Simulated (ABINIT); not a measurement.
Crystal: TiO.

```
Ti O
1.0
     0.00000    2.46929    2.46929
     2.46929    0.00000    2.46929
     2.46929    2.46929    0.00000
Ti O
1 1
Direct
  0.00000 0.00000 0.00000
  0.25000 0.25000 0.25000
```

The cell comes from a database or a generator and needn't be the stable form of this composition.

Base run:

```yaml
Program: ABINIT 10.8.3 (patched build)
Functional: LDA
Potentials_or_basis: PseudoDojo NC SR LDA v0.4 stringent
Cutoff: 1143 eV
k_mesh: 7 × 7 × 7
Occupations: fermi-dirac, width 0.05 eV
Spin: no spin polarisation
```

Its results: band gap on the k mesh none (metal or under the smearing width); pressure -29.9 GPa.

The run is repeated on the same cell with these changes: functional from LDA to PBEsol; potentials or basis from PseudoDojo NC SR LDA v0.4 stringent to PseudoDojo NC SR PBEsol v0.4 stringent. What comes out?

Band gap on the k mesh none (metal or under the smearing width); pressure -26.2 GPa.

Caveats: semilocal functionals often make such compounds metallic where correlation or magnetic order opens a gap, which also shifts bond lengths; the pressure on the cell as given is tens of GPa (some runs); so large a pressure means that the cell lies far from this level's equilibrium, or that cutoff or potentials fall short (some runs).

Not every run made on this cell is shown here.

Wall time of the runs with 2 atoms in the input: LDA single point, 28 s on one thread of Arm Neoverse V2; PBEsol single point, 37 s on one thread of Arm Neoverse V1. Launch command: `abinit run.abi > log 2>&1`. The times give a sense of scale, and aren't a controlled comparison. The hosts were shared, so the times are rough.
